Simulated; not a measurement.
## Where the states of AlAs lie

Space group P6_3mc (No. 186). a = 4.042 Å, b = 4.042 Å, c = 6.643 Å, α = 90.00°, β = 90.00°, γ = 120.00°
```json
{"atom": "Al", "site": "2b", "symmetry": "3m.", "x": "0.3333", "y": "0.6667", "z": "0.0007"}
{"atom": "As", "site": "2b", "symmetry": "3m.", "x": "0.3333", "y": "0.6667", "z": "0.3753"}
```

The runs use the primitive cell with vectors (4.042, 0.000, 0.000), (-2.021, 3.500, 0.000), (0.000, 0.000, 6.643) Å, to which the k mesh refers.

The cell was built from the wurtzite type and relaxed in the same program, and has space group P6_3mc; it needn't be a known or the stable phase.

All numbers below come from DFT, PBE, all-electron LAPW, scalar-relativistic.

Numerical set-up: a Γ-centred 12×12×6 k mesh, Fermi–Dirac smearing of 0.03 eV, basis error target 1 meV/atom, no spin polarisation.

States per eV and cell, averaged over 0.4 eV, from -11.8 to 4.0 eV, with energies (bin centres) from the valence-band top; empty bins are left out. The partial columns, the largest 4 alone, are projections on Löwdin-orthogonalised atomic shells (those that the program's projection atoms carry: the occupied ones and, for some elements, an empty d or f shell; other empty shells have no column), summed over atoms of an element. Weights on diffuse s and p shells depend on that basis and aren't pure angular character.

```
E (eV)  total  As 4p  Al 3p  As 4s  Al 3s
 -11.7   0.30   0.00   0.03   0.17   0.09
 -11.3   0.92   0.02   0.17   0.52   0.20
 -10.9   1.58   0.04   0.34   0.94   0.25
 -10.5   3.18   0.05   0.71   2.08   0.32
 -10.1   4.02   0.02   0.98   2.86   0.14
  -5.7   0.03   0.02   0.00   0.00   0.01
  -5.3   3.57   1.87   0.26   0.05   1.37
  -4.9   2.27   1.19   0.18   0.10   0.78
  -4.5   1.50   0.80   0.13   0.11   0.44
  -4.1   0.85   0.46   0.09   0.09   0.21
  -3.7   0.97   0.54   0.22   0.07   0.13
  -3.3   2.04   1.18   0.62   0.06   0.16
  -2.9   2.03   1.22   0.62   0.05   0.13
  -2.5   2.39   1.49   0.72   0.05   0.12
  -2.1   3.25   2.12   0.96   0.04   0.11
  -1.7   3.53   2.40   0.98   0.03   0.09
  -1.3   4.08   2.92   1.03   0.02   0.06
  -0.9   2.22   1.69   0.47   0.01   0.02
  -0.5   1.06   0.87   0.17   0.00   0.00
  -0.1   0.21   0.18   0.02   0.00   0.00
   1.9   0.74   0.07   0.30   0.11   0.17
   2.3   1.87   0.23   0.75   0.26   0.42
   2.7   3.32   0.51   1.36   0.40   0.66
   3.1   2.32   0.41   0.84   0.30   0.51
   3.5   2.15   0.48   0.74   0.15   0.42
   3.9   3.64   0.73   1.58   0.19   0.50
```

(1) Which of the resolved shells contributes most in the top eV of the valence band?

Results:

(1) As 4p, with 79 % of all states there; Al 3p follows with 19 %.

The run behind this (4 atoms in its input) took 2.6 min on one thread of Arm Neoverse V2, with a peak memory of 0.61 GiB. Command: `dft run input.yaml --threads 1 --pin off --max-ram 3072MiB --backend cpu --events-out ev --progress --plain --runs-dir out`. The host was shared, and the program was a development build.
